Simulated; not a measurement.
An input:

```yaml
crystal:
  lattice:
    - [0.0, 2.7619448774, 2.7619448774]
    - [2.7619448774, 0.0, 2.7619448774]
    - [2.7619448774, 2.7619448774, 0.0]
  atoms:
    - { symbol: Ir, position: [0.125, 0.125, 0.125] }
    - { symbol: Ir, position: [0.875, 0.875, 0.875] }
hamiltonian:
  xc: rpbe
  pseudopotentials:
    kind: paw
    paw:
      Ir: "pseudopotentials/Ir.paw"
basis:
  ecutwfc: 420
  fft_grid_basis: typed
kpoints:
  mp_grid: { grid: [11, 11, 11], shift: [0, 0, 0] }
magnetization:
  spin_polarized: false
scf:
  occupations: { method: fermi_dirac, width: 0.1 }
  lower_state_search: "off"
output:
  stress: true
```

Terminal output

```
Engine: dft, aarch64-unknown-linux-gnu
Pseudopotentials: kind: paw
Pseudopotential: Ir, paw, valence charge 17, recommended cutoff 420 eV (normal) 
Functional definition: RPBE
  parameter kappa = 0.804
  parameter beta = 0.06672455060314922
  exchange = rpbe_x(kappa = kappa, mu = beta*pi^2/3)
  correlation = pbe_c(beta = beta)
Crystal: 2 atoms, lattice volume = 42.138 Å³
Basis set: ecut = 420 eV, 869 PW (Γ)
Bands: 21, of which v1, the nominal top of the filled ones, is band 17 counted from 1 (16 counted from 0)
Symmetry: 48 space group operations
Space group: Fd-3m (ITA 227), of the structure as read, at distance tolerance 3.5e-5 Å
k-points: 56 of 1331
Non-local potential: Ir, projectors of the file, l = 0: 3, l = 1: 2, l = 2: 2, l = 3: 1
PAW form: soft (Blöchl's): semilocal exchange-correlation on the pseudo side does not see the compensation charge
PAW frozen core: Ir, regenerated for the run's functional, and the local potential with it (the file was generated under x = pbe(κ = 0.804, μ = 0.2195149727645171), c = pbe(β = 0.06672455060314922))
PAW one-centre angular grid: Ir, 590 points (default); XC on 64 Gauss nodes
Initial density: superposition of atomic densities (neutral atoms: chi_scale 0, normalization atom), corrected by the library's trained network
Initial wavefunctions: pseudopotential atomic-orbital guess
Functional: x = rpbe, c = pbe(β = 0.06672455060314922)
SCF iter   1: F=—  HF=-23895.630133 eV  |F-HF|=—  |Δ(HF+E_count)|=         —  Δρ=1.15e-2  dr2=2.77e-2  ethr=1.77e-3  ⟨swp⟩=5.2  Hψ=4907  notcnv=0
SCF iter   2: F=—  HF=-23895.631293 eV  |F-HF|=—  |Δ(HF+E_count)|=   1.16e-3  Δρ=4.12e-3  dr2=5.30e-3  ethr=8.15e-5  ⟨swp⟩=2.6  Hψ=2629  notcnv=0
SCF iter   3: F=—  HF=-23895.629892 eV  |F-HF|=—  |Δ(HF+E_count)|=   1.40e-3  Δρ=1.21e-3  dr2=2.56e-4  ethr=1.56e-5  ⟨swp⟩=2.6  Hψ=2089  notcnv=0
SCF iter   4: F=—  HF=-23895.630274 eV  |F-HF|=—  |Δ(HF+E_count)|=   3.82e-4  Δρ=2.12e-4  dr2=2.33e-5  ethr=7.52e-7  ⟨swp⟩=2.0  Hψ=1683  notcnv=0
SCF iter   5: F=—  HF=-23895.630299 eV  |F-HF|=—  |Δ(HF+E_count)|=   2.49e-5  Δρ=4.96e-5  dr2=9.41e-7  ethr=6.85e-8  ⟨swp⟩=2.0  Hψ=1692  notcnv=0
SCF iter   6: F=-23895.630300 eV  HF=-23895.630300 eV  |F-HF|=1.65e-7  |Δ(HF+E_count)|=   2.36e-7  Δρ=1.39e-5  dr2=7.74e-8  ethr=2.94e-10  ⟨swp⟩=4.8  Hψ=4405  notcnv=0
SCF 1 converged in 6 iterations: F = -23895.630300 eV  dr2 = 7.74e-8
SCF converged after 6 iterations
Free energy (F): -23895.630300 eV
Harris-Foulkes:  -23895.630300 eV  (|F-HF|=1.65e-7)
Internal energy: -23895.563452 eV  (E = F + TS)
E sigma→0 (E₀):  -23895.596876 eV
Entropy (-TS):   -0.066848 eV (-33.424 meV/atom)
Fermi energy:    15.924356 eV
--- Per-component energies (eV) ---
  E_band       = -497.684038
  E_kinetic    = 1240.363583
  E_local      = -3608.577690  (includes V_loc(G=0)·N_el)
  E_nonlocal   = 147.113397
  E_hartree    = 1390.937436
  E_xc         = -533.003522
  E_vxc        = -595.147017  (∫ρ·V_xc dr)
  E_paw        = -18474.116103  (= ΣΔE_a)
  E_vpaw       = -463.308254  (= ΣTr[D̂ρ^β])
  E_aug_tail   = 0.000129  (compensation charges beyond the density's cutoff)
  E_ewald      = -4058.217637
  E_core_change = -0.063044  (= ΣΔE_core)
  E_smearing   = -0.066848  (= −TS)
  E_closure    = 0.000000  (closes the sum)
  Σ components = -23895.630300   (vs F -23895.630300, Δ=0.00e0)
--- Stress (GPa, compression-positive) ---
        7.636325      -0.000000      -0.000000
       -0.000000       7.636325       0.000000
        0.000000      -0.000000       7.636325
  P = ⅓ Tr σ = 7.6363 GPa (76.363 kbar)
```

The RPBE equation of state behind this (2 atoms in its input) took 2.1 s on 2 threads (processor not recorded). The program was a development build.
